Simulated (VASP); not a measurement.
Crystal: MoSe2, a slab with vacuum.

```
CELL_PARAMETERS angstrom
3.30258 0.00000 0.00000
-1.65129 2.86012 0.00000
0.00000 0.00000 44.29545
ATOMIC_POSITIONS crystal
Mo 0.33333 0.66667 0.23536
Mo 0.00000 0.00000 0.39675
Se 0.66667 0.33333 0.27281
Se 0.66667 0.33333 0.19795
Se 0.66667 0.33333 0.43417
Se 0.66667 0.33333 0.35931
```

The cell was built by a generator and needn't be a form met in nature.

Base run:

| Quantity | Value |
| --- | --- |
| Program | VASP 6.6.1 |
| Functional | r2SCAN |
| Potentials or basis | VASP PAW PBE potentials, release 64 (Mo_sv, Se) |
| Cutoff | 520 eV |
| k mesh | 6 × 6 × 1 |
| Occupations | gaussian, width 0.01 eV |
| Spin | no spin polarisation |

Its results: band gap on the k mesh 1.56 eV, indirect (least direct gap 1.58 eV); largest force 0.064 eV/Å.

**Question.** The run is repeated on the same cell with these changes: functional from r2SCAN to PBE; further incar settings from ALGO = Normal; EDIFF = 1e-06; NBANDS = 35 to ALGO = Fast; EDIFF = 1e-06; NBANDS = 35. What comes out?

**Answer.** Band gap on the k mesh 1.48 eV, direct; largest force 0.327 eV/Å.

Caveats: the PAW data sets were made with another functional, which shifts forces and pressure a little (some runs).

A k mesh can miss the band edges.

Not every run made on this cell is shown here.

Wall times with 6 atoms in the input: PBE single point, 2.2 min; r2SCAN single point, 8.5 min. They ran on one MPI rank of Intel Xeon 6975P-C (Granite Rapids). Launch command: `mpirun -np 1 vasp_std > vasp.out`. The times give a sense of scale, and aren't a controlled comparison. The hosts were shared with other jobs, which can slow a run.
